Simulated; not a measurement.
PbCl₂ (2H monolayer) was relaxed with 5 functionals in a PAW code, cell and atoms free, the symmetry of the start kept (meshes: PBE 12×12×1, r2SCAN 6×6×1, PBEsol 6×6×1, LDA 6×6×1, HSE06 6×6×1). Note: simulated data, non-magnetic, for a generated structure that need not be the stable one.

The PBEsol result:
```yaml
crystal:
  lattice:
    - [4.08917, 0.00000, 0.00000]
    - [-2.04458, 3.54132, 0.00000]
    - [0.00000, 0.00000, 30.18270]
  atoms:
    - { symbol: Pb, position: [0.33333, 0.66667, 0.29818] }
    - { symbol: Cl, position: [0.66667, 0.33333, 0.35417] }
    - { symbol: Cl, position: [0.66667, 0.33333, 0.24220] }
```
The sheet repeats along a and b alone.

The sheet's in-plane cell has a = 4.089 Å, b = 4.089 Å (γ = 120.0°), and its outermost atoms lie 3.38 Å apart along the normal. Around Pb lie 6 Cl at 2.90 Å; around Cl lie 3 Pb at 2.90 Å.

(1) How does the cell change with PBE?

(2) How does the cell change with LDA?

(3) Held at the r2SCAN cell, what mean stress do LDA and PBE find, and does its sign point to their own minimum?

## Answers

(1) a = 4.184 Å; the area differs by +4.7 % from PBEsol's. Pb has 6 Cl at 2.95 Å; Cl has 3 Pb at 2.95 Å.

(2) a = 4.019 Å; the area differs by -3.4 % from PBEsol's. Around Pb lie 6 Cl at 2.87 Å; around Cl lie 3 Pb at 2.87 Å.

(3) Yes. LDA -1.52 N/m, and its relaxed area is -5.3 % from r2SCAN's; PBE +0.60 N/m, and its relaxed area is +2.6 % from r2SCAN's. Compression counts positive, so a positive stress asks for a larger cell.

Timing: 7 timed runs behind this (inputs of 3 atoms) needed 7.6 to 95 s of wall time each (median 12 s), on 2 threads of AMD EPYC 7R13 (Zen 3), plus one NVIDIA H100 GPU for 5 of the runs. Among them: LDA single point, 7.6 s on 2 threads; HSE06 relaxation, 95 s on one NVIDIA H100 GPU, with 2 threads. The times give a sense of scale, and aren't a controlled comparison. The hosts were shared, and the program was a development build.
